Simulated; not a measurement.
**ZrTi: from pressures at one cell to lattice constants**

```cif
data_structure
_symmetry_space_group_name_H-M 'P4/mmm'
_symmetry_Int_Tables_number 123
_cell_length_a 3.0582
_cell_length_b 3.0582
_cell_length_c 4.1660
_cell_angle_alpha 90.000
_cell_angle_beta 90.000
_cell_angle_gamma 90.000
_cell_volume 38.96
loop_
_atom_site_label
_atom_site_type_symbol
_atom_site_symmetry_multiplicity
_atom_site_Wyckoff_symbol
_atom_site_fract_x
_atom_site_fract_y
_atom_site_fract_z
_atom_site_occupancy
Ti1 Ti 1 a 0.00000 0.00000 0.00000 1
Zr1 Zr 1 d 0.50000 0.50000 0.50000 1
```

The runs use the primitive cell with vectors (3.058, 0.000, 0.000), (0.000, 3.058, 0.000), (0.000, 0.000, 4.166) Å, to which the k mesh refers.

The structure comes from a relaxation in the same program, started in the L10 type, and has space group P4/mmm. Whether it is a known phase or the ground state wasn't checked.

All-electron LAPW, scalar-relativistic.

The runs use a Γ-centred 13×13×10 k mesh, Fermi–Dirac smearing of 0.05 eV, basis error target 0.25 meV/atom, no spin polarisation.

With PBEsol, a Birch–Murnaghan fit over five volumes gives V0 = 19.48 Å³/atom, B0 = 102.6 GPa and B0′ = 3.31. At the listed cell (19.48 Å³/atom) the functionals give these pressures:

```
functional  P (GPa)
    PBEsol    -0.01
       LDA    -3.64
    r²SCAN     4.53
       PBE     4.35
```

(1) Taking the stiffness at this cell, B = B0 + B0′P = 102.6 GPa, to hold for all functionals, estimate each one's zero-pressure volume for this shape.

(2) A second LDA run at V/V(cell) = 0.96 gives 0.58 GPa. Use both LDA points to improve its estimate.

Answers

(1) Murnaghan's form from the cell, V0 = V (1 − B0′P/B)^(−1/B0′), gives LDA 18.84, r²SCAN 20.44, PBE 20.39 Å³/atom, against 19.48 for PBEsol; in length, LDA -1.1 %, r²SCAN +1.6 %, PBE +1.5 % from PBEsol. Each functional's own stiffness differs, by 20 to 30 % at times, and the shifts of volume are uncertain by as much.

(2) The mean modulus over that step is −ΔP/Δln V = 104 GPa. A Murnaghan curve with the same B0′ through both points has B0 = 109 GPa and V0 = 18.80 Å³/atom, which replaces the first estimate of 18.84.

Run times: 9 timed runs behind this (inputs of 2 atoms) needed 76 s to 2.2 min of wall time each (median 93 s), on one thread of AMD EPYC (Zen 3) or Intel Xeon at 2.5 GHz (Skylake/Cascade Lake). Launch command: `dft run input.yaml --threads 1 --pin off --max-ram 2048MiB --backend cpu --events-out ev --progress --plain --runs-dir out`. The hosts were shared, so the times are rough. The program was a development build.
